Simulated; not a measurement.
A run on CdS (zincblende) left the output below. The cell was relaxed with r2SCAN and then strained (uniaxial -3.0 % along z, other directions held), with the atoms relaxed again with r2SCAN; k points keep the names of the unstrained zone.

Structure:
```cif
data_structure
_symmetry_space_group_name_H-M 'P 1'
_symmetry_Int_Tables_number 1
_cell_length_a 4.0948
_cell_length_b 4.0948
_cell_length_c 4.1567
_cell_angle_alpha 59.499
_cell_angle_beta 59.499
_cell_angle_gamma 61.002
_cell_volume 49.26
loop_
_atom_site_label
_atom_site_type_symbol
_atom_site_fract_x
_atom_site_fract_y
_atom_site_fract_z
_atom_site_occupancy
Cd1 Cd 0.00000 0.00000 0.00000 1
S1 S 0.25000 0.25000 0.25000 1
```

Output, abridged:
```
scf.n_extra_bands = 4 over 13 filled bands (N_el = 26.0): the run solves 17 bands
Crystal: 2 atoms, lattice volume = 49.260 Å³
Basis set: ecut = 420 eV, 941 PW (Γ)
Bands: 17, of which v1, the nominal top of the filled ones, is band 13 counted from 1 (12 counted from 0)
Symmetry: 8 space group operations
Space group: I-4m2 (ITA 119)
k-points: 59 of 512 (time reversal used)
preconditioner: auto → none  [insulator: Δε(μ)=1.097 eV  σ=0.020 eV  ℏωp=22.4 eV]
NSCF: frozen V_eff on 6 k-points
Free energy (F): -9157.799528 eV
Fermi energy:    7.619528 eV
--- Per-component energies (eV) ---
  E_band       = -504.497863
  E_kinetic    = 612.196461
  E_local      = -4000.994181
  E_nonlocal   = 62.137840
  E_hartree    = 1838.353613
  E_xc         = -274.075375
  E_vxc        = -309.360416
  E_paw        = -4683.737096
  E_vpaw       = -545.183685
  E_ewald      = -2711.680806
--- Forces (eV/Å), atoms counted from 1 ---
  atom   1  Cd      0.00000      0.00000      0.00000
  atom   2  S       0.00000      0.00000      0.00000
--- Stress (GPa, compression-positive) ---
        3.151643       0.000000       0.000000
        0.000000       3.151643       0.000000
        0.000000       0.000000       3.603085
  P = ⅓ Tr σ = 3.3021 GPa (33.021 kbar)
--- Band table (eV; the first three rows and the last of 59) ---
  k-point 0: bands = […, -0.7234, -0.2525, -0.2389, 6.9812, 6.9812, 7.0684, 8.1700, 13.5381, 13.5381, 13.5474]
  k-point 1: bands = […, -0.6789, -0.2523, -0.2411, 5.9838, 6.8533, 6.9220, 9.0074, 13.2753, 13.7245, 13.7607]
  k-point 2: bands = […, -0.4872, -0.2429, -0.2390, 4.5058, 6.5648, 6.6551, 9.8051, 13.2743, 13.9832, 14.1252]
  k-point 58: bands = […, -0.3800, -0.1536, 0.2474, 3.1575, 5.0311, 5.0311, 10.4860, 11.2011, 16.4432, 17.7739]
```

Levels at the listed points, from bands.tsv (eV from the Fermi energy, bands near the gap, counted from 0):
```tsv
# k_distance	band_8	band_9	band_10	band_11	band_12	band_13	band_14	band_15	band_16
# fermi_ev = 7.619528
# [0, 0, 0] at k_distance = 0.000000
# [-0.5, -0.5, 0] at k_distance = 1.101912
# [-0.375, -0.375, 0.25] at k_distance = 1.479809
# [-0.375, 0, 0.375] at k_distance = 2.137763
# [0, 0, 0.5] at k_distance = 2.795717
# [-0.5, -0.25, 0.25] at k_distance = 3.563288
# levels_relative_to = fermi_ev
0.000	-7.872	-7.858	-0.638	-0.638	-0.551	0.550	5.919	5.919	5.928
1.102	-7.773	-7.372	-4.462	-2.588	-2.588	2.866	3.582	8.824	10.154
1.480	-7.816	-7.259	-4.506	-3.151	-2.231	3.511	4.760	8.003	8.362
2.138	-7.822	-7.289	-4.602	-3.170	-2.111	3.691	4.896	7.789	8.427
2.796	-7.821	-7.480	-5.045	-1.429	-1.309	2.408	6.272	6.510	6.880
3.563	-7.860	-7.219	-4.514	-2.891	-2.823	4.777	4.800	6.517	7.379
```
In order the rows are Γ, X, U, K, L, W.

Q: Write the input file that gave this output.

A:
```yaml
crystal:
  # lattice and atoms as above
kpoints:
  mp_grid: { grid: [8, 8, 8] }
  band_path:
    path:
      - [0.0, 0.0, 0.0]
      - [-0.5, -0.5, 0.0]
      - [-0.375, -0.375, 0.25]
      - [-0.375, 0.0, 0.375]
      - [0.0, 0.0, 0.5]
      - [-0.5, -0.25, 0.25]
    npoints: 1
hamiltonian:
  xc: pbe
scf:
  occupations: { method: fermi_dirac, width: 0.02 }
  n_extra_bands: 4
output:
  forces: true
  stress: true
  eigenvalues: true
```
A single point prints forces and stress when the output block asks for them. Close relatives of this functional can't be ruled out from these lines alone. Not every key shows in the log; this is the file that was used, less any keys that only write grids.

Command: `dft run input.yaml --threads 2 --pin off --max-ram 28569MiB --backend cpu --events-out ev --progress --plain --runs-dir out`. Wall time 1.6 s on 2 threads of AMD EPYC 7R13 Processor (Zen 3), with other jobs on the host, load about 1.4 per core; peak host memory 0.5 GiB.

Calculated for a static, non-magnetic cell.

Spin-orbit coupling is left out.
